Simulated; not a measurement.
YSb built on the zincblende prototype, relaxed with r2SCAN, was run in a PAW code under altered settings. All numbers are computed, without spin polarisation but where a row says otherwise.

```xyz
2
Lattice="0.0000 3.4683 3.4683 3.4683 0.0000 3.4683 3.4683 3.4683 0.0000" Properties=species:S:1:pos:R:3 pbc="T T T"
Y     0.0000    0.0000    0.0000
Sb    1.7341    1.7341    1.7341
```

The base run's other keys:
```yaml
kpoints:
  mp_grid: { grid: [4, 4, 4] }
hamiltonian:
  xc: hse06
scf:
  occupations: { method: fixed }
  n_extra_bands: 4
```

It takes 14 iterations with 1639 plane waves at 420 eV and 8 k points, and leaves a mean stress of -0.01 GPa. The gap over this mesh is 2.101 eV.

Outcomes, with energy and stress as changes against the base:
```tsv
setting	outcome	ΔF (meV/atom)	Δ mean stress (GPa)	gap on the mesh (eV)	iterations
PBE hybrid, exx coeff 0.15, omega 0.2078 1/Å	converged	–	+0.1	1.836	13
PBE hybrid, exx coeff 0.15, omega 0.3 1/Å	converged	–	+0.1	1.736	13
PBE hybrid, exx coeff 0.2, unscreened	converged	–	0.0	2.500	13
PBE hybrid, exx coeff 0.3, unscreened	converged	–	-0.1	3.042	16
kpoints.mp_grid.grid: [5, 5, 5]	converged	-0.6	0.0	2.232	14
scf.occupations: cold 0.05	converged	0.0	0.0	2.101	14
```
A dash marks a value that wasn't obtained or can't be compared. Stress is positive in compression.

- PBE hybrid, exx coeff 0.15, omega 0.2078 1/Å. That is 15 % exact exchange, screened with ω = 0.2078 1/Å, against HSE06's 25 % screened at 0.208 1/Å. The mean stress moves by +0.1 GPa and the gap on the mesh by -0.265 eV (to 1.836). Totals of different functionals aren't comparable.
- PBE hybrid, exx coeff 0.15, omega 0.3 1/Å. That is 15 % exact exchange, screened with ω = 0.3 1/Å, against HSE06's 25 % screened at 0.208 1/Å. The mean stress moves by +0.1 GPa and the gap on the mesh by -0.365 eV (to 1.736). Totals of different functionals aren't comparable.
- PBE hybrid, exx coeff 0.2, unscreened. That is 20 % exact exchange, at all ranges, against HSE06's 25 % screened at 0.208 1/Å. The mean stress moves by 0.0 GPa and the gap on the mesh by +0.399 eV (to 2.500). Totals of different functionals aren't comparable.
- PBE hybrid, exx coeff 0.3, unscreened. That is 30 % exact exchange, at all ranges, against HSE06's 25 % screened at 0.208 1/Å. The mean stress moves by -0.1 GPa and the gap on the mesh by +0.941 eV (to 3.042). Totals of different functionals aren't comparable.

Within 1 meV an atom, 0.1 GPa and 0.005 eV of the base stay: scf.occupations: cold 0.05.

No spin-orbit coupling is included; it can move band edges with weight on the heavy atoms by tenths of an eV.

The stress of a hybrid is loosely converged in these runs.

The meshes of the hybrids are coarse, so their gaps aren't converged to the digits shown.

Time and hardware: 7 timed runs behind this (inputs of 2 atoms) took 24 to 39 s of wall time each (median 26 s), on 4 threads (processor not recorded). For example: HSE06 single point, 26 s. Launch command: `dft run input.yaml --threads 4 --pin off --max-ram 3686MiB --backend cpu --events-out ev --progress --plain --runs-dir out`. The program was a development build.
